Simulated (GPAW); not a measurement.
ZrAs:

```
Zr As
1.0
     2.94855    0.00000    0.00000
    -1.47428    2.55352    0.00000
     0.00000    0.00000    5.81008
Zr As
1 1
Direct
  0.00000 0.00000 0.38863
  0.00000 0.00000 0.98608
```

The cell was built by a generator and needn't be a form met in nature.

Base run:

| Property | Result |
| --- | --- |
| Program | GPAW 26.7.0 |
| Functional | r2SCAN |
| Potentials or basis | GPAW PAW data sets (gpaw-data 1.2.1) |
| Cutoff | 600 eV |
| Basis | pw |
| k mesh | 10 × 10 × 5 |
| Occupations | fermi-dirac, width 0.05 eV |
| Spin | no spin polarisation |
| Hubbard terms | Zr d U = 2 eV |

Its results: band gap on the k mesh none (metal or under the smearing width); pressure 19.0 GPa; largest force 4.996 eV/Å.

Task: The run is repeated on the same cell with these changes: hubbard terms from Zr d U = 2 eV to none. What comes out?

Result: Band gap on the k mesh none (metal or under the smearing width); pressure 15.8 GPa; largest force 4.794 eV/Å.

Caveats: the PAW data sets were made with another functional, which shifts forces and pressure a little; U without spin polarisation on a metal has little footing (some runs); the U is typed as a test and isn't derived for this compound (some runs).

Wall time of the runs with 2 atoms in the input: r2SCAN+U single point, 66 s; r2SCAN single point, 69 s. They ran on one thread of Arm Neoverse V2. This isn't a like-for-like benchmark. The hosts were shared with other jobs.
